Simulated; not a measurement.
# Thickness series of a Pt/LiF/Al junction, part 5 of 6

Wanted: T(E), the conductance and its decay constant for Pt/LiF/Al. The lower electrode is Pt fcc(111), the upper one Al fcc(111); the barrier is LiF rock salt(111) (F and F faces). In the first transport cell, after relaxation, the nearest pair of electrode and barrier is Pt–F at 2.19 Å, along the normal, at the lower face and Al–F at 1.82 Å, along the normal, at the upper one. All share a net of side 2.878 Å, which strains the lower electrode by +2.5 %, the upper one by +0.8 % and the barrier by +0.0 %, against typed lattice constants near PBE's. The first steps treat the bulk electrodes alone.

PBE DFT, plane waves, PAW files (the session's first sound run).

So far, transmission at the Fermi level (a spin, zone mean): step 5 (the open system: T(E)) 3.2e-7; step 6 (conductance on a fine mesh, atomic planes in the barrier 5, gap between the …) 2.2e-4; step 7 (conductance on a fine mesh, atomic planes in the barrier 7, gap between the …) 6.6e-6; step 8 (conductance, 25 atoms) 2.2e-7. Also channels of the lower lead: step 5 2.14.

**9. Conductance on a fine mesh, atomic planes in the barrier 11, gap between the electrodes 15.69 Å**

Level of this step: PBE DFT, plane waves, PAW files; ballistic transmission by layer matching between semi-infinite leads.

System of this step: Pt/LiF/Al. The cell holds 27 atoms: 8 Pt, 6 F, 5 Li and 8 Al. Cell: a = 2.878 Å, b = 2.878 Å, c = 61.526 Å, α = 90.0°, β = 90.0°, γ = 120.0°. Regions: left electrode, 8 atoms (8 Pt); barrier, 11 atoms (6 F and 5 Li); right electrode, 8 atoms (8 Al). Vacuum lies along c.

Barrier layers are added or taken out in the middle, and the relaxed faces stay.

Input file input.yaml:

```yaml
crystal:
  lattice:
    - [2.878, 0.0, 0.0]
    - [-1.439, 2.4924211121, 0.0]
    - [0.0, 0.0, 61.5257883394]
  atoms:
    - { symbol: Pt, position: [0.66666667, 0.33333333, 0.1137734304] }
    - { symbol: Pt, position: [0.0, 0.0, 0.1500431449] }
    - { symbol: Pt, position: [0.33333333, 0.66666667, 0.1863128595] }
    - { symbol: Pt, position: [0.66666667, 0.33333333, 0.222582574] }
    - { symbol: Pt, position: [0.0, 0.0, 0.2588522885] }
    - { symbol: Pt, position: [0.33333333, 0.66666667, 0.295122003] }
    - { symbol: Pt, position: [0.66666667, 0.33333333, 0.3313917175] }
    - { symbol: Pt, position: [0.0, 0.0, 0.3674507925] }
    - { symbol: F, position: [0.0, 0.0, 0.4030122315] }
    - { symbol: Li, position: [0.33333333, 0.66666667, 0.418399111] }
    - { symbol: F, position: [0.66666667, 0.33333333, 0.440198165] }
    - { symbol: Li, position: [0.0, 0.0, 0.456937071] }
    - { symbol: F, position: [0.33333333, 0.66666667, 0.4786387774] }
    - { symbol: Li, position: [0.66666667, 0.33333333, 0.4953456226] }
    - { symbol: F, position: [0.0, 0.0, 0.5170473289] }
    - { symbol: Li, position: [0.33333333, 0.66666667, 0.5337541741] }
    - { symbol: F, position: [0.66666667, 0.33333333, 0.5554799786] }
    - { symbol: Li, position: [0.0, 0.0, 0.5722885767] }
    - { symbol: F, position: [0.33333333, 0.66666667, 0.5928194878] }
    - { symbol: Al, position: [0.33333333, 0.66666667, 0.6223906095] }
    - { symbol: Al, position: [0.66666667, 0.33333333, 0.6603749751] }
    - { symbol: Al, position: [0.0, 0.0, 0.6980169075] }
    - { symbol: Al, position: [0.33333333, 0.66666667, 0.7356588399] }
    - { symbol: Al, position: [0.66666667, 0.33333333, 0.7733007723] }
    - { symbol: Al, position: [0.0, 0.0, 0.8109427047] }
    - { symbol: Al, position: [0.33333333, 0.66666667, 0.8485846372] }
    - { symbol: Al, position: [0.66666667, 0.33333333, 0.8862265696] }
kpoints:
  mp_grid: { grid: [12, 12, 1] }
scf:
  occupations: { method: fermi_dirac, width: 0.1 }
  max_iter: 150
hamiltonian:
  xc: pbe
output:
  transmission:
    kmesh: [30, 30]
    e_range: [-0.26, 0.27]
    de: 0.0375
    leads: [[3, 4], [23, 24]]
```

Command:

```
$ dft run input.yaml --threads 4 --pin off --max-ram 10240MiB --backend cpu --events-out ev --progress --plain --runs-dir out
```

Numbers of over 12 decimals in the logs are rounded to 6 here.

Output:

```text
[...]
Crystal: 27 atoms, lattice volume = 441.336 Å³
Basis set: ecut = 420 eV, 8641 PW (Γ)
Bands: 140, of which v1, the nominal top of the filled ones, is band 113 counted from 1 (112 counted from 0)
Symmetry: 6 space group operations
[...]
k-points: 19 of 144 (time reversal used)
[...]
channels       : 1.983333e0 a spin
[...]
slowest decay  : 0.0625 /Å at (0.3333, 0.3000)
[...]
filled         : 47.5 meV under the level at which it is neutral
    channels       : 1.321111e0 a spin
[...]
slowest decay  : 0.0367 /Å at (0.3333, 0.3000)
  junction   : crystal 0 to crystal 1, 14.11 to 45.72 Å
    transmission   : 7.822181e-9 a spin
[...]
resistance     : 1.1758e5 Ω µm² beyond half of each lead's own
[key lines of the parts left out:]
SCF converged after 11 iterations
Free energy (F): -110372.152808 eV
Fermi energy:    8.637530 eV
```

The job ended after 68 s (4 threads of Intel Xeon Platinum 8559C (Emerald Rapids), shared host; peak memory 2 GiB).

G = 8.5e6 S/m² (1/G = 1.2e5 Ω µm²), 0.036 times the step before of this kind. Apart from band edges and resonances, the largest error estimate is 12 %, from the mesh across the current. For edges and narrow resonances that could lie between the energies solved the program puts 26 %, while dropping every other energy moves G by 0.2 %. In the worse lead the potential repeats within 16 meV, which the program lets pass, though it still puts 9 % of error on the junction's conductance through them.

**10. Conductance, atomic planes in the barrier 13, gap between the electrodes 18.05 Å**

System of this step: Pt/LiF/Al. The cell holds 29 atoms: 8 Pt, 7 F, 6 Li and 8 Al. Its edges and angles: a = 2.878 Å, b = 2.878 Å, c = 63.889 Å, α = 90.0°, β = 90.0°, γ = 120.0°. Regions: left electrode, 8 atoms (8 Pt); barrier, 13 atoms (7 F and 6 Li); right electrode, 8 atoms (8 Al). Vacuum lies along c.

Barrier layers are added or taken out in the middle, and the relaxed faces stay.

Input file input.yaml:

```yaml
crystal:
  lattice:
    - [2.878, 0.0, 0.0]
    - [-1.439, 2.4924211121, 0.0]
    - [0.0, 0.0, 63.8889047504]
  atoms:
    - { symbol: Pt, position: [0.66666667, 0.33333333, 0.1095651902] }
    - { symbol: Pt, position: [0.0, 0.0, 0.1444933641] }
    - { symbol: Pt, position: [0.33333333, 0.66666667, 0.1794215381] }
    - { symbol: Pt, position: [0.66666667, 0.33333333, 0.214349712] }
    - { symbol: Pt, position: [0.0, 0.0, 0.2492778859] }
    - { symbol: Pt, position: [0.33333333, 0.66666667, 0.2842060599] }
    - { symbol: Pt, position: [0.66666667, 0.33333333, 0.3191342338] }
    - { symbol: Pt, position: [0.0, 0.0, 0.3538595594] }
    - { symbol: F, position: [0.0, 0.0, 0.3881056555] }
    - { symbol: Li, position: [0.33333333, 0.66666667, 0.4029234066] }
    - { symbol: F, position: [0.66666667, 0.33333333, 0.4239161593] }
    - { symbol: Li, position: [0.0, 0.0, 0.4400359284] }
    - { symbol: F, position: [0.33333333, 0.66666667, 0.4609349342] }
    - { symbol: Li, position: [0.66666667, 0.33333333, 0.4770238283] }
    - { symbol: F, position: [0.0, 0.0, 0.4979228341] }
    - { symbol: Li, position: [0.33333333, 0.66666667, 0.5140117281] }
    - { symbol: F, position: [0.66666667, 0.33333333, 0.5349107339] }
    - { symbol: Li, position: [0.0, 0.0, 0.550999628] }
    - { symbol: F, position: [0.33333333, 0.66666667, 0.5719218407] }
    - { symbol: Li, position: [0.66666667, 0.33333333, 0.588108724] }
    - { symbol: F, position: [0.0, 0.0, 0.6078802398] }
    - { symbol: Al, position: [0.0, 0.0, 0.6363575878] }
    - { symbol: Al, position: [0.33333333, 0.66666667, 0.6729369915] }
    - { symbol: Al, position: [0.66666667, 0.33333333, 0.7091866279] }
    - { symbol: Al, position: [0.0, 0.0, 0.7454362643] }
    - { symbol: Al, position: [0.33333333, 0.66666667, 0.7816859007] }
    - { symbol: Al, position: [0.66666667, 0.33333333, 0.8179355371] }
    - { symbol: Al, position: [0.0, 0.0, 0.8541851734] }
    - { symbol: Al, position: [0.33333333, 0.66666667, 0.8904348098] }
kpoints:
  mp_grid: { grid: [12, 12, 1] }
scf:
  occupations: { method: fermi_dirac, width: 0.1 }
  max_iter: 150
hamiltonian:
  xc: pbe
output:
  transmission:
    kmesh: [30, 30]
    e_range: [-0.26, 0.27]
    de: 0.0375
    leads: [[3, 4], [25, 26]]
```

Output:

```text
[...]
Crystal: 29 atoms, lattice volume = 458.287 Å³
Basis set: ecut = 420 eV, 8973 PW (Γ)
Bands: 147, of which v1, the nominal top of the filled ones, is band 118 counted from 1 (117 counted from 0)
Symmetry: 6 space group operations
[...]
k-points: 19 of 144 (time reversal used)
[...]
channels       : 1.983333e0 a spin
[...]
slowest decay  : 0.0623 /Å at (0.3333, 0.3000)
[...]
filled         : 47.7 meV under the level at which it is neutral
    channels       : 1.321111e0 a spin
[...]
slowest decay  : 0.0368 /Å at (0.3333, 0.3000)
  junction   : crystal 0 to crystal 1, 14.11 to 48.09 Å
    transmission   : 2.860582e-10 a spin
[...]
resistance     : 3.2090e6 Ω µm² beyond half of each lead's own
[key lines of the parts left out:]
SCF converged after 11 iterations
Free energy (F): -111388.306984 eV
Fermi energy:    8.481950 eV
```

The job ended after 73 s (4 threads; peak memory 2.1 GiB).

One spin. The transmission, zone mean by energy, zero at the Fermi level:

| energy (eV) | transmission, zone mean |
| --- | --- |
| -0.260 | 2.7e-10 |
| -0.223 | 2.6e-10 |
| -0.185 | 2.6e-10 |
| -0.147 | 2.6e-10 |
| -0.110 | 2.6e-10 |
| -0.072 | 2.7e-10 |
| -0.035 | 2.9e-10 |
| 0.003 | 2.9e-10 |
| 0.040 | 3.0e-10 |
| 0.077 | 3.0e-10 |
| 0.115 | 3.1e-10 |
| 0.152 | 3.0e-10 |
| 0.190 | 3.0e-10 |
| 0.228 | 3.1e-10 |
| 0.265 | 3.0e-10 |

G = 3.1e5 S/m² (1/G = 3.2e6 Ω µm²), 0.037 times the step before of this kind. The largest error estimate is 12 %, from the mesh across the current. In the worse lead the potential repeats within 16 meV, which the program lets pass, though it still puts 8.6 % of error on the junction's conductance through them.

**11. Comparing the runs**

Times are for 4 threads of Intel Xeon Platinum 8559C (Emerald Rapids), shared host. The runs compared:

| no. | gap between the electrodes (Å) | junction conductance (S/m²) | resistance-area product beyond the leads (Ω um²) | time | memory (GiB) |
| --- | --- | --- | --- | --- | --- |
| 1 | 8.6 | 2.42e11 | 4.127 | 59 s | 1.6 |
| 2 | 10.96 | 7.19e9 | 139.1 | 63 s | 1.7 |
| 3 | 13.32 | 2.39e8 | 4190 | 65 s | 1.8 |
| 4 | 15.69 | 8504800 | 117580 | 68 s | 2.0 |
| 5 | 18.05 | 311630 | 3209000 | 73 s | 2.1 |

The runs together. The transmission, zone mean by energy, zero at the Fermi level:

| energy (eV) | 8.6 | 10.96 | 13.32 | 15.69 | 18.05 |
| --- | --- | --- | --- | --- | --- |
| -0.260 | 1.9e-4 | 5.7e-6 | 2.0e-7 | 7.4e-9 | 2.7e-10 |
| -0.223 | 1.8e-4 | 5.6e-6 | 1.9e-7 | 7.1e-9 | 2.6e-10 |
| -0.185 | 1.8e-4 | 5.6e-6 | 1.9e-7 | 7.0e-9 | 2.6e-10 |
| -0.147 | 1.8e-4 | 5.7e-6 | 1.9e-7 | 7.1e-9 | 2.6e-10 |
| -0.110 | 1.8e-4 | 5.8e-6 | 1.9e-7 | 7.0e-9 | 2.6e-10 |
| -0.072 | 1.9e-4 | 5.8e-6 | 2.0e-7 | 7.1e-9 | 2.7e-10 |
| -0.035 | 2.1e-4 | 6.3e-6 | 2.2e-7 | 7.7e-9 | 2.9e-10 |
| 0.003 | 2.2e-4 | 6.6e-6 | 2.2e-7 | 7.8e-9 | 2.9e-10 |
| 0.040 | 2.4e-4 | 7.1e-6 | 2.3e-7 | 8.2e-9 | 3.0e-10 |
| 0.077 | 2.5e-4 | 7.2e-6 | 2.4e-7 | 8.3e-9 | 3.0e-10 |
| 0.115 | 2.8e-4 | 7.7e-6 | 2.4e-7 | 8.5e-9 | 3.1e-10 |
| 0.152 | 2.8e-4 | 7.9e-6 | 2.4e-7 | 8.4e-9 | 3.0e-10 |
| 0.190 | 2.8e-4 | 8.0e-6 | 2.5e-7 | 8.5e-9 | 3.0e-10 |
| 0.228 | 3.1e-4 | 8.2e-6 | 2.6e-7 | 8.6e-9 | 3.1e-10 |
| 0.265 | 2.8e-4 | 8.3e-6 | 2.5e-7 | 8.5e-9 | 3.0e-10 |

**12. Decay with thickness**

This step: Fit of the logarithm of the conductance against the barrier's thickness, from PBE DFT, plane waves, PAW files.

No new run: the logarithm is fitted against the thickness.

This step gave:

* decay constant of the conductance: 1.43 Å⁻¹
* r.m.s. misfit of ln G: 0.06

From the end points alone, β = ln(2.42e+11 / 3.12e+05) / 9.45 Å = 13.56 / 9.45 Å = 1.44 Å⁻¹.

(Part 5 of 6 ends here.)

[Logs are printed without paths, hosts, clocks, repeated set-up lines and the standing remarks that a program may print on its own settings, such as how far it seeks lower states.]

[Hosts, paths, dates, database ids (printed as entryN), source tags and the programs' standing remarks are cut or masked in the printed files.]
